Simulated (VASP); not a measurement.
# Si4HO8 (a cell with a defect) in VASP: notebook, part 2 of 2

VASP 6.6.1. Earlier steps stand in the parts before.

### Step 3. Single point, r2SCAN

Contents of INCAR:

```
SYSTEM = Si4HO8
PREC     = Accurate       ! precision mode
ENCUT    = 450            ! plane-wave cutoff, eV
EDIFF    = 1E-7           ! SCF threshold, eV
ISMEAR   = 0              ! smearing method
SIGMA    = 0.02           ! smearing width, eV
LREAL    = .FALSE.        ! projectors in reciprocal space
LASPH    = .TRUE.         ! aspherical terms in the spheres
NELM     = 80             ! most SCF steps
ALGO     = Normal         ! electronic algorithm
ISIF     = 2              ! what is computed and relaxed
LWAVE    = .FALSE.        ! write WAVECAR
LCHARG   = .TRUE.         ! write CHGCAR
METAGGA  = R2SCAN         ! meta-GGA
LMIXTAU  = .TRUE.       
LELF     = .TRUE.         ! ELF
LVHAR    = .TRUE.       
NBANDS   = 84             ! bands
```

Contents of KPOINTS:

```
Automatic mesh
0
G
  2 2 2
  0 0 0
```

Contents of POSCAR:

```
Si4HO8
1.0
    7.4000000000      0.0000000000      0.0000000000
    0.0000000000      7.4000000000      0.0000000000
    0.0000000000      0.0000000000      7.4000000000
Si O H
8 16 2
Direct
    0.0000000000      0.0000000000      0.0000000000
    0.0000000000      0.5000000000      0.5000000000
    0.5000000000      0.5000000000      0.0000000000
    0.5000000000      0.0000000000      0.5000000000
    0.7500000000      0.2500000000      0.7500000000
    0.2500000000      0.2500000000      0.2500000000
    0.2500000000      0.7500000000      0.7500000000
    0.7500000000      0.7500000000      0.2500000000
    0.1250000000      0.1250000000      0.1250000000
    0.8750000000      0.3750000000      0.6250000000
    0.3750000000      0.6250000000      0.8750000000
    0.6250000000      0.8750000000      0.3750000000
    0.3750000000      0.8750000000      0.6250000000
    0.8750000000      0.6250000000      0.3750000000
    0.6250000000      0.3750000000      0.8750000000
    0.1250000000      0.6250000000      0.6250000000
    0.8750000000      0.8750000000      0.1250000000
    0.3750000000      0.1250000000      0.3750000000
    0.3750000000      0.3750000000      0.1250000000
    0.8750000000      0.1250000000      0.8750000000
    0.6250000000      0.1250000000      0.6250000000
    0.1250000000      0.8750000000      0.8750000000
    0.1250000000      0.3750000000      0.3750000000
    0.6250000000      0.6250000000      0.1250000000
    0.4560810800      0.5000000000      0.5000000000
    0.5439189200      0.5000000000      0.5000000000
```

Potentials or basis: VASP PAW PBE potentials, release 64 (Si, O, H).

Run with:

```console
> cat potpaw_PBE.64/Si/POTCAR potpaw_PBE.64/O/POTCAR potpaw_PBE.64/H/POTCAR > POTCAR
> mpirun -np 1 vasp_std > vasp.out
```

OUTCAR:

```text
SYSTEM = Si4HO8
   PREC = Accurate
   ENCUT = 450
   EDIFF = 1E-7
   ISMEAR = 0
   LREAL = .FALSE.
   LASPH = .TRUE.
   NELM = 80
   ISIF = 2
   METAGGA = R2SCAN

 ion  position               nearest neighbor table
   1  0.000  0.000  0.000-   9 1.60  17 1.60  20 1.60  22 1.60
   2  0.000  0.500  0.500-  10 1.60  14 1.60  16 1.60  23 1.60
   3  0.500  0.500  0.000-  11 1.60  15 1.60  19 1.60  24 1.60
   4  0.500  0.000  0.500-  12 1.60  13 1.60  18 1.60  21 1.60
   5  0.750  0.250  0.750-  10 1.60  15 1.60  20 1.60  21 1.60
   6  0.250  0.250  0.250-   9 1.60  18 1.60  19 1.60  23 1.60
   7  0.250  0.750  0.750-  11 1.60  13 1.60  16 1.60  22 1.60
   8  0.750  0.750  0.250-  12 1.60  14 1.60  17 1.60  24 1.60
   9  0.125  0.125  0.125-   1 1.60   6 1.60
  10  0.875  0.375  0.625-   2 1.60   5 1.60
  11  0.375  0.625  0.875-   3 1.60   7 1.60
  12  0.625  0.875  0.375-   4 1.60   8 1.60
  13  0.375  0.875  0.625-   4 1.60   7 1.60
  14  0.875  0.625  0.375-   2 1.60   8 1.60
[... 8 lines left out ...]
  23  0.125  0.375  0.375-   2 1.60   6 1.60
  24  0.625  0.625  0.125-   3 1.60   8 1.60
  25  0.456  0.500  0.500-  26 0.65
  26  0.544  0.500  0.500-  25 0.65

  LATTYP: Found a simple cubic cell.
 ALAT       =     7.4000000000

  Lattice vectors:

 A1 = (   7.4000000000,   0.0000000000,   0.0000000000)
 A2 = (   0.0000000000,   7.4000000000,   0.0000000000)
 A3 = (   0.0000000000,   0.0000000000,   7.4000000000)

Analysis of symmetry for initial positions (statically):
=====================================================================
 Subroutine PRICEL returns:
 Original cell was already a primitive cell.

 Routine SETGRP: Setting up the symmetry group for a
 simple cubic supercell.

 Subroutine GETGRP returns: Found  8 space group operations
 (whereof  8 operations were pure point group operations)
 out of a pool of 48 trial point group operations.

The static configuration has the point symmetry D_2d.

Analysis of symmetry for dynamics (positions and initial velocities):
=====================================================================
 Subroutine PRICEL returns:
 Original cell was already a primitive cell.
[... 165 lines left out ...]
   IVDW    =     0    specifies the selected vdW correction
   LEPSILON=     F    determine dielectric tensor
   LRPA    =     F    only Hartree local field effects (RPA)
 non-spin polarized calculation
 Gauss-broadening in eV      SIGMA  =   0.02
  energy-cutoff  :      450.00
  volume of cell :      405.22
 maximum number of plane-waves:      8836
 NGX is ok and might be reduce to    54
   NGX = 25   NGY = 25   NGZ = 25

 number of electron     129.9999973 magnetization

 Free energy of the ion-electron system (eV)
  ---------------------------------------------------
  ext. energy  EPLUGINS =         0.00000000
  ---------------------------------------------------
  free energy    TOTEN  =      -244.81294219 eV

  energy without entropy =     -244.81294219  energy(sigma->0) =     -244.81294219

 E-fermi :  -1.0420     XC(G=0):  -7.9942

 val. band max:       -1.1807447509   @ k =   0.5000   0.5000   0.5000
 cond. band min:       5.0833210796   @ k =   0.0000   0.0000   0.0000
 fundamental gap:      6.2640658304
 Fermi energy:        -1.0420020523

 k-point     1 :       0.0000    0.0000    0.0000
  band No.  band energies     occupation
      1     -21.6469      2.00000
      2     -20.8089      2.00000
      3     -20.7874      2.00000
      4     -20.7869      2.00000
      5     -20.7869      2.00000
      6     -20.7800      2.00000
[... 469 lines left out ...]
     76       8.0960      0.00000
     77       9.5756      0.00000
 [bands above 77 left out]

------------------------ aborting loop because EDIFF is reached ----------------------------------------

  FORCE on cell =-STRESS in cart. coord.  units (eV):
  Direction    XX          YY          ZZ          XY          YZ          ZX
  --------------------------------------------------------------------------------------
  -------------------------------------------------------------------------------------
  Total        1.8924601     -0.9865603     -0.9865603      0.0000000     -0.0000000      0.0000000
  in kB        7.4824214     -3.9006685     -3.9006685      0.0000000     -0.0000000      0.0000000
  external PRESSURE =      -0.1063052 kB  Pullay stress =       0.0000000 kB

 VOLUME and BASIS-vectors are now :
 -----------------------------------------------------------------------------
  energy-cutoff  :      450.00
  volume of cell :      405.22
      direct lattice vectors                 reciprocal lattice vectors
     7.400000000  0.000000000  0.000000000     0.135135135  0.000000000  0.000000000
     0.000000000  7.400000000  0.000000000     0.000000000  0.135135135  0.000000000
     0.000000000  0.000000000  7.400000000     0.000000000  0.000000000  0.135135135

 POSITION                                       TOTAL-FORCE (eV/Angst)
 -----------------------------------------------------------------------------------
      0.00000      0.00000      0.00000        -0.000000     -0.000000      0.000000
      0.00000      3.70000      3.70000        -0.000000     -0.000000      0.000000
      3.70000      3.70000      0.00000        -0.000000     -0.000000      0.000000
      3.70000      0.00000      3.70000        -0.000000     -0.000000      0.000000
      5.55000      1.85000      5.55000        -0.054420     -0.034365      0.034365
      1.85000      1.85000      1.85000         0.054420     -0.034365     -0.034365
[... 18 lines left out ...]
      3.37500      3.70000      3.70000        -4.571564     -0.000000     -0.000000
      4.02500      3.70000      3.70000         4.571564     -0.000000     -0.000000
 -----------------------------------------------------------------------------------
    total drift:                                0.000000     -0.000000     -0.000000

  FREE ENERGIE OF THE ION-ELECTRON SYSTEM (eV)
  ---------------------------------------------------
  free  energy   TOTEN  =      -244.8129421933 eV

  energy  without entropy=     -244.8129421933  energy(sigma->0) =     -244.81294219
```

OSZICAR:

```text
N       E                     dE             d eps       ncg     rms          rms(c)
DAV:   1     0.805981089757E+03    0.80598E+03   -0.61299E+04  1008   0.125E+03
DAV:   2    -0.226542647572E+03   -0.10325E+04   -0.10036E+04  1292   0.321E+02
DAV:   3    -0.309894954169E+03   -0.83352E+02   -0.83046E+02  1152   0.987E+01
[... 21 lines left out ...]
DAV:  25    -0.244812940249E+03    0.44319E-06   -0.19499E-06  1112   0.620E-03    0.848E-04
DAV:  26    -0.244812941858E+03   -0.16088E-05   -0.41104E-07   912   0.402E-03    0.122E-03
DAV:  27    -0.244812941407E+03    0.45045E-06   -0.11596E-07   760   0.182E-03    0.119E-03
DAV:  28    -0.244812942159E+03   -0.75140E-06   -0.34582E-07   872   0.285E-03    0.389E-04
DAV:  29    -0.244812942193E+03   -0.34648E-07   -0.57539E-08   784   0.112E-03
   1 F= -.24481294E+03 E0= -.24481294E+03  d E =-.177639E-23
```

Wall time 22 min (1 thread of Intel Xeon Platinum 8488C (Sapphire Rapids), shared host); peak memory 0.46 GiB.

Results:

```yaml
Free_energy: -244.8129 eV
Largest_force: 4.572 eV/Å
Band_gap_on_the_k_mesh: 6.26 eV, indirect (least direct gap 6.28 eV)
```

Forces in eV/Å, atoms in the order of the input:
```
Si   0.000  0.000  0.000
Si   0.000  0.000  0.000
Si   0.000  0.000  0.000
Si   0.000  0.000  0.000
Si  -0.054 -0.034  0.034
Si   0.054 -0.034 -0.034
Si   0.054  0.034  0.034
Si  -0.054  0.034 -0.034
O   -0.006  0.004  0.004
O    0.019  0.021 -0.021
O   -0.022  0.009  0.020
O    0.022  0.020 -0.009
O   -0.022  0.020  0.009
O    0.019 -0.021  0.021
O    0.022 -0.009  0.020
O   -0.019 -0.021 -0.021
O    0.006 -0.004  0.004
O   -0.022 -0.020 -0.009
O   -0.022 -0.009 -0.020
O    0.006  0.004 -0.004
O    0.022 -0.020  0.009
O   -0.006 -0.004 -0.004
O   -0.019  0.021  0.021
O    0.022  0.009 -0.020
H   -4.572  0.000  0.000
H    4.572  0.000  0.000
```

Caveat: the k mesh is coarse (spacing up to 0.42 Å⁻¹), so the values aren't converged; the cutoff is under 1.25 times the usual one of these potentials, so pressure, stress and relaxed cells hold a basis-set (Pulay) error; the PAW data sets were made with another functional, which shifts forces and pressure a little. r2SCAN opens gaps a little over a GGA but as a rule still falls short of measured ones.
